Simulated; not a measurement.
These are results of an electronic-structure code, DFT PBE, scalar-relativistic, plane waves, PAW, not measurements. All cells share a 420 eV cutoff and Γ-centred k meshes spaced about 0.3 Å⁻¹ or finer (0.25 for metals, 2π included). Collinear spin in cells that started with moments and kept them past the coarse steps, no spin elsewhere.

Temperature and zero-point effects are left out. All come from trial cells, and lower structures may exist.

Question: Order these relaxed structures of ZrMn2N2 by energy, lowest first, with the energy over the lowest of them.
A.

```cif
data_structure
_symmetry_space_group_name_H-M 'Immm'
_symmetry_Int_Tables_number 71
_cell_length_a 3.0827
_cell_length_b 3.8586
_cell_length_c 9.6784
_cell_angle_alpha 90.000
_cell_angle_beta 90.000
_cell_angle_gamma 90.000
_cell_volume 115.12
loop_
_atom_site_label
_atom_site_type_symbol
_atom_site_symmetry_multiplicity
_atom_site_Wyckoff_symbol
_atom_site_fract_x
_atom_site_fract_y
_atom_site_fract_z
_atom_site_occupancy
Zr1 Zr 2 a 0.00000 0.00000 0.00000 1
Mn1 Mn 4 i 0.00000 0.00000 0.69593 1
N1 N 4 j 0.00000 0.50000 0.66609 1
```

B.

```cif
data_structure
_symmetry_space_group_name_H-M 'P-3m1'
_symmetry_Int_Tables_number 164
_cell_length_a 3.0198
_cell_length_b 3.0198
_cell_length_c 6.6536
_cell_angle_alpha 90.000
_cell_angle_beta 90.000
_cell_angle_gamma 120.000
_cell_volume 52.55
loop_
_atom_site_label
_atom_site_type_symbol
_atom_site_symmetry_multiplicity
_atom_site_Wyckoff_symbol
_atom_site_fract_x
_atom_site_fract_y
_atom_site_fract_z
_atom_site_occupancy
Zr1 Zr 1 a 0.00000 0.00000 0.00000 1
Mn1 Mn 2 d 0.33333 0.66667 0.65188 1
N1 N 2 d 0.33333 0.66667 0.21835 1
```

Answer: A (0 meV/atom), B (28 meV/atom). Forms: A Immm, moments up to 2.1 μB; B P-3m1, moments up to 1.0 μB. Counting N atoms around Mn and Zr (those within 1.25 times the shortest such distance or 1.15 times the sum of covalent radii, 1.27 where that leaves under three): A has Zr 4, Mn 4; B has Zr 6, Mn 3.

Another magnetic order may lie lower. The Immm cell has imaginary phonons, to 90i cm⁻¹ on its k mesh, which in a cell without a gap can be an artefact. Without a clear test, and held by symmetry: P-3m1.

Some candidate types were left out of the draw beforehand, so a known form may be missing.

Time and hardware: 4 of the runs behind this (PBE cell relaxation; inputs of 5 atoms) took 53 s to 10 min of wall time each, on one thread of Arm Neoverse V1. Launch command: `dft run input.yaml --threads 1 --pin off --max-ram 2560MiB --backend cpu --events-out ev --progress --plain --runs-dir out`. The hosts were shared, so the times are rough. The program was a development build.
